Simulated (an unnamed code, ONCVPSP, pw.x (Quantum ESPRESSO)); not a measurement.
**O: does the ONCV potential hold in the solid?**

```
Element                 : O
Generator               : ONCVPSP 4.0.1.1 (patched build)
Type                    : optimised norm-conserving Vanderbilt (ONCV)
Functional              : PBE
Relativity              : scalar-relativistic
Frozen core             : [He]
Valence charge          : 6
Reference configuration : 2s2 2p3.5 (charge +0.5)
Partial waves           : 2s: rc 0.75 bohr, ncon 4, nbas 7, qcut 10.4 1/bohr, 2 projectors, debl 2.4 Ha; 2p: rc 1.80 bohr, ncon 3, nbas 6, qcut 8.5 1/bohr, 2 projectors, debl 2 Ha; d scattering state at 0.03 Ha: rc 1.85 bohr, ncon 4, nbas 8, qcut 5.7 1/bohr, 2 projectors, debl 1.6 Ha
Local potential         : polynomial inside 0.50 bohr (lpopt 5, dvloc0 4 Ha)
Core correction         : Teter function, fcfact 5.75, rcfact 1.65
```

Atomic tests: cutoffs needed: 44 Ha and 55 Ha (the cutoffs (Ha) at which the residual kinetic energy of the hardest occupied pseudo-wave falls to 1 and 0.1 mHa per electron); ghost test: no bound ghost flagged; GHOST(+) flagged for d at 60.1 eV; largest excitation error: +313 meV (all-electron minus pseudo) for 2s2 2p2, out of 4 test configurations.

Crystal test: bcc O in pw.x 7.5, no spin, 18³ k-points, Fermi–Dirac smearing 0.01 Ry, cutoffs 130/520 Ry. The reference is all-electron LAPW (unnamed code) with the same functional, mesh and smearing; V0 and B0 come from Birch–Murnaghan fits to the pressures at five volumes. Errors are pseudo minus all-electron; Δ is the rms difference of the E(V) curves that follow from these fits, minima aligned, over ±6 % about the mean V0. Mesh and smearing are coarse, so the numbers serve the comparison and aren't converged zero-temperature values; the lattice is a test structure that the element need not adopt. Spin polarisation is left out.

```
V (Å³/atom)  P all-electron (GPa)  P pseudo (GPa)
      7.368                 10.01            9.21
      7.562                  5.27            4.56
      7.756                  1.16            0.53
      7.950                 -2.41           -2.98
      8.144                 -5.50           -6.01
```

All-electron: a0 = 2.500 Å (V0 = 7.82 Å³/atom), B0 = 147.5 GPa.

Pseudopotential: mean pressure error (GPa): -0.64; a0 (Å): 2.497; a0 error (%): -0.14; B0 error (%): +0.2; Δ (meV/atom): 1.1.

Q: At the middle volume, how do free energy and pressure move when the wave cutoff is lowered (ecutrho kept at four times it)?

A:

```
cutoff (Ry)  shift of F (meV/atom)  shift of P (GPa)
         58                 +617.0            -36.26
         78                 +121.8            -11.71
        104                   +6.9             -1.38
```

The run at the middle volume (195 k-points, 9 iterations) took about 56 s on one core of a shared host (Neoverse-N1, 64 threads, 124 GiB, load 58).
